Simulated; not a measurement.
Crystal: PtRh.

```
CELL_PARAMETERS angstrom
0.00000 2.43486 2.43486
2.43486 0.00000 2.43486
2.43486 2.43486 0.00000
ATOMIC_POSITIONS crystal
Rh 0.50000 0.50000 0.50000
Pt 0.00000 0.00000 0.00000
```

The cell was built by a generator and needn't be a form met in nature.

| Property | Result |
| --- | --- |
| Program | unnamed code |
| Task | relaxation of cell and atoms |
| Functional | revPBE |
| Dispersion | D3(BJ) |
| Potentials or basis | built-in PAW |
| Cutoff | 420 eV (not typed: the program's choice for these potentials) |
| k mesh | 9 × 9 × 9 |
| Occupations | fermi-dirac, width 0.05 eV |
| Spin | no spin polarisation |

At the start: volume 14.44 Å³/atom.

Task: How do energy, volume and symmetry change on relaxing?

Result: It ends after 5 steps and the volume is 16.55 Å³/atom (+14.6 %); space group Fm-3m (No. 225, to 0.05 Å).

The path:
| step | energy change (eV) | largest force (eV/Å) | volume (Å³) |
| --- | --- | --- | --- |
| 1 | 0.0000 | 0.0000 | 28.87 |
| 2 | -0.4550 | 0.0000 | 33.30 |
| 3 | -0.4559 | 0.0000 | 33.14 |
| 4 | -0.4560 | 0.0000 | 33.09 |
| 5 | -0.4588 | 0.0000 | 33.09 |

Final structure:
```
Rh Pt
1.0
     0.00000    2.54824    2.54824
     2.54824    0.00000    2.54824
     2.54824    2.54824    0.00000
Rh Pt
1 1
Direct
  0.50000 0.50000 0.50000
  0.00000 0.00000 0.00000
```

Caveat: the plane-wave basis is chosen anew once the cell has moved, so the energies of steps on either side of that aren't comparable; pairwise dispersion overbinds metals, which lowers pressure and volume; the PAW data sets come from PBE, with cores solved anew for the run's functional, which leaves a small shift of forces and pressure.

Time and hardware: the revPBE+D3(BJ) cell relaxation behind this (2 atoms in its input) took 2.9 s (wall time) on 2 threads of Intel Xeon 6975P-C (Granite Rapids), with a peak memory of 0.36 GiB. Command: `dft run input.yaml --threads 2 --pin off --max-ram 5632MiB --backend cpu --events-out ev --progress --plain --runs-dir out`. The host was shared, so the time is rough. The program was a development build.
